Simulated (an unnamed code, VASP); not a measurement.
# One calculation of CuH3, two programs

```xyz
8
Lattice="0.0000 2.7767 2.7767 2.7767 0.0000 2.7767 2.7767 2.7767 0.0000" Properties=species:S:1:pos:R:3 pbc="T T T"
Cu    1.3883    1.3883    1.3883
Cu    4.1650    4.1650    4.1650
H     1.2506    2.7767    2.7767
H     4.3028    2.7767    2.7767
H     2.7767    1.2506    2.7767
H     2.7767    4.3028    2.7767
H     2.7767    2.7767    1.2506
H     2.7767    2.7767    4.3028
```

Alike in both runs: functional PBE; k mesh 12 × 12 × 12; occupations gaussian, width 0.1 eV; no spin polarisation.

The unnamed code relaxed the structure, and its values are those at the end. VASP's run is a single point on that final structure, the one shown.

|  | VASP | unnamed code |
| --- | --- | --- |
| version | VASP 6.6.1 | unnamed code |
| potentials or method | VASP PAW PBE potentials, release 64 (Cu, H) | scalar-relativistic, plane waves, PAW |
| plane-wave cutoff (eV) | 520 | 420 |
| valence electrons in the cell | 28 | 44 |

```csv
,VASP,unnamed code,unnamed code less VASP
gap on the k mesh at the Fermi level (eV),none,none,-
pressure (GPa),-0.1,0.0,+0.09
rms of the force components (eV/Å),0.004,0.001,-0.0026
```

A gap of «none» marks a metal or a gap that the smearing closes. The two sets of potentials don't hold the same shells in valence.

Time and hardware:

- unnamed code: 13 s of wall time on 1 thread of an Intel Xeon 6975P-C (Granite Rapids), started by `dft run input.yaml --threads 1 --pin off --max-ram 2048MiB --backend cpu --events-out ev --progress --plain --runs-dir out`.

Each run was timed once on a shared host, so it is rough. The unnamed code's time covers its whole relaxation, of 5 steps. The unnamed code was a development build. These times show the scale of the cost.
